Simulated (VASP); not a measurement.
Crystal: CoCl2.

```
Co Cl
1.0
     0.00000    3.06186    3.06186
     3.06186    0.00000    3.06186
     3.06186    3.06186    0.00000
Co Cl
1 2
Direct
  0.00000 0.00000 0.00000
  0.25000 0.25000 0.25000
  0.75000 0.75000 0.75000
```

The cell comes from a database or a generator and needn't be the stable form of this composition.

Base run:

- Program: VASP 6.6.1
- Functional: LDA
- Potentials or basis: VASP PAW LDA potentials, release 64 (Co, Cl)
- Cutoff: 520 eV
- k mesh: 5 × 5 × 5
- Occupations: gaussian, width 0.05 eV
- Spin: collinear spin, ferromagnetic start
- Starting moments: [2.0, 0.0, 0.0] μB
- Hubbard terms: Co d U = 7 eV

Its results: band gap on the k mesh 2.53 eV, direct; pressure -3.8 GPa; net moment 3.00 μB per cell; site moments Co +2.77; Cl +0.09 μB.

The run is repeated on the same cell with these changes: functional from LDA to PBEsol; potentials or basis from VASP PAW LDA potentials, release 64 (Co, Cl) to VASP PAW PBE potentials, release 64 (Co, Cl). What comes out?

Band gap on the k mesh 2.80 eV, indirect (least direct gap 2.95 eV); pressure -0.5 GPa; net moment 3.00 μB per cell; site moments Co +2.81; Cl +0.07 μB.

Caveats: an odd mesh through Γ misses points on the zone boundary, where band edges often lie; a cell with one magnetic atom can't hold antiferromagnetic order, which such compounds often take; the PAW data sets were made with another functional, which shifts forces and pressure a little (some runs).

Wall-clock times with 3 atoms in the input: LDA+U single point, 47 s; PBEsol+U single point, 64 s. They ran on one MPI rank of AMD EPYC 7571. Launch command: `mpirun -np 1 vasp_std > vasp.out`. The times give a sense of scale, and aren't a controlled comparison. The hosts were shared with other jobs.
